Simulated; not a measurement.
Structure: PtSe2 (CdCl2 type), at its r2SCAN+rVV10 minimum. The symmetry is R-3m (No. 166, trigonal); a = 3.691 Å, c = 17.282 Å in the conventional setting, 22.66 Å³ an atom. Pt is surrounded by 6 Se at 2.51 Å; Se is surrounded by 3 Pt at 2.51 Å.

```cif
data_structure
_symmetry_space_group_name_H-M 'R-3m:H'
_symmetry_Int_Tables_number 166
_cell_length_a 3.6914
_cell_length_b 3.6914
_cell_length_c 17.2821
_cell_angle_alpha 90.000
_cell_angle_beta 90.000
_cell_angle_gamma 120.000
_cell_volume 203.94
loop_
_atom_site_label
_atom_site_type_symbol
_atom_site_symmetry_multiplicity
_atom_site_Wyckoff_symbol
_atom_site_fract_x
_atom_site_fract_y
_atom_site_fract_z
_atom_site_occupancy
Pt1 Pt 3 a 0.00000 0.00000 0.00000 1
Se1 Se 6 c 0.33333 0.66667 0.92345 1
```

4 runs of a plane-wave code on this cell differ in the functional (and in the settings that go with it). Levels are in eV from each run's valence top; v1 is the last filled band, c1 the first empty one.

Run A, mean stress +1.2 GPa (compression positive):

| point | v2 | v1 | c1 | c2 |
| --- | --- | --- | --- | --- |
| Γ | -0.59 | -0.02 | 2.41 | 2.41 |
| T | -0.78 | -0.78 | 2.60 | 2.60 |
| H₂ | -1.83 | -1.55 | 1.12 | 1.54 |
| L | -2.53 | -2.42 | 1.53 | 1.95 |

Run B, mean stress +2.6 GPa (compression positive):

| point | v2 | v1 | c1 | c2 |
| --- | --- | --- | --- | --- |
| Γ | -0.59 | -0.02 | 2.53 | 2.53 |
| T | -0.78 | -0.78 | 2.72 | 2.72 |
| H₂ | -1.90 | -1.61 | 1.23 | 1.66 |
| L | -2.58 | -2.43 | 1.62 | 2.08 |

Run C, mean stress +2.3 GPa (compression positive):

| point | v2 | v1 | c1 | c2 |
| --- | --- | --- | --- | --- |
| Γ | -0.72 | 0.00 | 7.92 | 7.92 |
| T | -0.99 | -0.99 | 8.20 | 8.20 |
| H₂ | -3.91 | -3.10 | 6.55 | 7.16 |
| L | -3.72 | -3.42 | 7.21 | 7.54 |

Run D, mean stress -0.4 GPa (compression positive):

| point | v2 | v1 | c1 | c2 |
| --- | --- | --- | --- | --- |
| Γ | -0.63 | 0.00 | 2.80 | 2.80 |
| T | -0.84 | -0.84 | 3.01 | 3.01 |
| H₂ | -2.30 | -1.94 | 1.49 | 1.94 |
| L | -2.79 | -2.64 | 1.91 | 2.35 |

Question: Match the runs to r2SCAN, HSE06, DDH-PBE0, Hartree-Fock.

Answer: A is r2SCAN, B is DDH-PBE0, C is Hartree-Fock, D is HSE06. In order of the gap: r2SCAN 0.51, DDH-PBE0 0.58, HSE06 0.82, Hartree-Fock 5.75 eV.

Values at 0 K without nuclear motion; spin polarisation is off, and the phase may be a hypothetical one.

Spin-orbit coupling is left out, which matters wherever the heavy atoms make up the band edges.

The program warns that its thresholds are loose for a hybrid's stress.

Run times: 8 timed runs behind this (inputs of 3 atoms) needed 5.7 s to 7.1 min of wall time each (median 2.4 min), on 2 threads of Arm Neoverse V1. For example: PBE band structure, 5.7 s; r2SCAN single point, 11 s; r2SCAN+rVV10 relaxation, 76 s; HSE06 single point, 5.1 min. Launch command: `dft run input.yaml --threads 2 --pin off --max-ram 2211MiB --backend cpu --events-out ev --progress --plain --runs-dir out`. This isn't a like-for-like benchmark. The hosts were shared, and the program was a development build.
